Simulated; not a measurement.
Computed with DFT PBE, scalar-relativistic, plane waves, PAW. Settings: cutoff 420 eV, Γ-centred meshes spaced at most about 0.3 Å⁻¹, and about 0.25 Å⁻¹ or finer for metals (2π included), Gaussian smearing. No spin polarisation in the final relaxations.

These are static total energies at zero pressure.

Two forms of Al4Co3Ru were relaxed alike.

A.

Space group Im-3m (No. 229). a = 5.794 Å, b = 5.794 Å, c = 5.794 Å, α = 90.00°, β = 90.00°, γ = 90.00°
```
atom  site  symmetry       x       y       z
  Al    8c      .-3m  0.2500  0.2500  0.2500
  Co    6b    4/mm.m  0.0000  0.5000  0.0000
  Ru    2a      m-3m  0.0000  0.0000  0.0000
```

B.

Space group P4/mmm (No. 123). a = 5.775 Å, b = 5.775 Å, c = 2.918 Å, α = 90.00°, β = 90.00°, γ = 90.00°
```tsv
atom	site	symmetry	x	y	z
Al	4j	m.2m	0.7470	0.7470	0.0000
Co	2e	mmm.	0.0000	0.5000	0.5000
Co	1d	4/mmm	0.5000	0.5000	0.5000
Ru	1b	4/mmm	0.0000	0.0000	0.5000
```

Problem. Which arrangement of the elements on these sites is preferred, and by what margin?

Solution. A is lower, by 13 meV/atom. The two share one framework of sites and differ in which element sits where. A has space group Im-3m (No. 229), 12.2 Å³/atom and no gap on its mesh; B has space group P4/mmm (No. 123), 12.2 Å³/atom and no gap. Counting all near atoms (those within 1.25 times the shortest distance at each site; a plus sign parts nearer from farther groups), A and B both have Al 8+6, Co 8+6, Ru 8+6. In A, Al is surrounded by 2 Ru at 2.51 Å, 6 Co at 2.51 Å and 6 Al at 2.90 Å; around Co lie 8 Al at 2.51 Å, 2 Ru at 2.90 Å and 4 Co at 2.90 Å; Ru has 8 Al at 2.51 Å and 6 Co at 2.90 Å. In B, around Al lie 6 Co at 2.49–2.51 Å, 2 Ru at 2.53 Å and 6 Al at 2.85–2.92 Å; around Co on a site of symmetry mmm lie 8 Al at 2.51 Å, 2 Ru at 2.89 Å and 4 Co at 2.89–2.92 Å; Ru is surrounded by 8 Al at 2.53 Å, 4 Co at 2.89 Å and 2 Ru at 2.92 Å; 1 more site not described. Both come from invented guesses.

For metals, differences of a few meV/atom aren't resolved. Trial moments died out on the coarse mesh in Im-3m and P4/mmm; another magnetic start might hold. With atoms moved at random, P4/mmm came back. Other cells relaxed within their symmetry can be saddle points.

Wall-clock times with 8 atoms in the input, where recorded: PBE single point (2 runs), 3.9 to 24 s each; PBE cell relaxation (2 runs), 16 to 36 s each. They ran on one thread of AMD EPYC 9R45 (Zen 5). Launch command: `dft run input.yaml --threads 1 --pin off --max-ram 2560MiB --backend cpu --events-out ev --progress --plain --runs-dir out`. This isn't a like-for-like benchmark. The hosts were shared with other jobs. The program was a development build.
